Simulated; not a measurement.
**Fe started on a Mg site in rocksalt MgO, 64 atoms, charge +1**

All numbers come from an electronic-structure code (PAW, plane waves, no spin–orbit coupling) at the single k point (¼, ¼, ¼) without its symmetry partners. The atoms were relaxed with PBEsol in a fixed cell; other functionals are single points on those atoms unless said otherwise. The valence top and gap of the host come from its small cell on a dense mesh, with the band extrema sought between the mesh points, lined up by the mean potential, PBEsol gap 4.62 eV, r²SCAN gap 5.61 eV. The charge correction uses an assumed dielectric constant of 9.8.

Cell: a = 8.429 Å, b = 8.429 Å, c = 8.429 Å, α = 90.00°, β = 90.00°, γ = 90.00°.

Nearest atoms after relaxation, from the placed atom (for vacancies from the middle of the vacant sites): O at 2.06 Å, O at 2.06 Å, O at 2.06 Å, O at 2.06 Å, O at 2.06 Å, O at 2.06 Å, Mg at 3.00 Å, Mg at 3.00 Å.

Chemical potentials μ are those of reference phases of the elements at zero temperature by the same functional (the usual solids, diamond for C, grey Sn, and the molecules H2, N2, O2, F2, Cl2, Br2 and S8).

```tsv
functional	E(defect) − E(host) − Σ nμ + q·E_VBM (eV)	monopole (eV)	alignment (eV)	formation energy at E_F = VBM (eV)	moment (μB)	wall time, shared host
PBEsol	1.68	0.25	0.13	2.06	5.0	6.8 s on NVIDIA GB300 (relaxation)
r²SCAN	0.71	0.25	0.14	1.10	5.0	8.1 s on NVIDIA GB300
```

How does the monopole term follow by hand for this cubic cell?

q²·α·e²/(4πε₀)/(2εL) with the Madelung constant α = 2.837 and e²/4πε₀ = 14.40 eV·Å: 1 × 2.837 × 14.40 / (2 × 9.8 × 8.429) = 0.25 eV.

r²SCAN one-electron levels near the gap (the ten most localised at most), from the host's valence top, not corrected for the charge's images:

| level (eV) | spin | filling | atoms sharing it | element of the atom with most weight |
| --- | --- | --- | --- | --- |
| -0.11 | up | 1.00 | 32.2 | spread |
| -0.11 | up | 1.00 | 32.2 | spread |
| -0.08 | down | 1.00 | 33.7 | spread |
| 0.33 | up | 1.00 | 6.4 | Fe |
| 0.34 | up | 1.00 | 6.3 | Fe |
| 2.50 | down | 0.00 | 1.4 | Fe |
| 2.50 | down | 0.00 | 1.4 | Fe |
| 2.50 | down | 0.00 | 1.4 | Fe |
| 3.88 | down | 0.00 | 1.9 | Fe |
| 3.89 | down | 0.00 | 1.9 | Fe |

All elements are taken at their own reference at once; growth conditions shift these energies, within the limits that competing phases set.

One k point and a cell of this size can leave errors of several tenths of an eV in such numbers.
